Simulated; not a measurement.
## NiS2: reading a single point

```xyz
6
Lattice="4.6756 -0.0068 -0.0070 -0.0083 5.7529 0.0050 -0.0052 0.0030 3.4799" Properties=species:S:1:pos:R:3 pbc="T T T"
Ni    4.6332    0.0846    3.4257
Ni    2.2157    2.9901    1.7235
S     4.0772    3.4800    0.1113
S     0.7256    2.0746    3.4336
S     1.5714    5.0344    1.9342
S     3.2685    0.7262    1.7010
```

Method: PBE, collinear spin; PAW, plane waves to 420 eV, 4×3×5 (shifted by 0.5, 0.5, 0 steps) mesh, fermi-dirac occupations (width 0.1 eV), atoms fixed.

No atom carries over 0.3 μB, and the net moment is 0.10 μB a cell; the state need not be the lowest.

Q: Is there a gap?

A: It is a metal, with about 4.3 states/eV a cell as the mean within 0.25 eV of the Fermi level, mostly Ni d (54 %) and S p (40 %).

Q: Which atom feels the largest force, and which way?

A: The largest is on S3: 3.09 eV/Å, components (-2.82, 1.27, -0.04). It makes 157° with the line to a nearest neighbour, S4 at 1.95 Å, pointing away from it.

Q: What is the formation energy?

A: -0.07 eV an atom against the elements' usual phases (free molecules for gases, crystals otherwise, with no correction for O₂ or N₂), so it is bound against them; other compounds may still compete. Relaxing would lower it.

Q: What does the stress say?

A: The pressure is 0.8 GPa (compression positive), so with the atoms held at these fractions the cell would first expand; the forces are large, so a full relaxation may end otherwise. The principal stresses -1.6, 0.6, 3.4 GPa differ, so its shape would change too.

Origin: a cell with some sites substituted, so it need not be a known compound. Caveats: the k mesh is coarse if the cell is a metal; atoms or cell far from equilibrium.

The run behind this (6 atoms in its input) took 89 s of wall time on one thread (processor not recorded). The program was a development build.
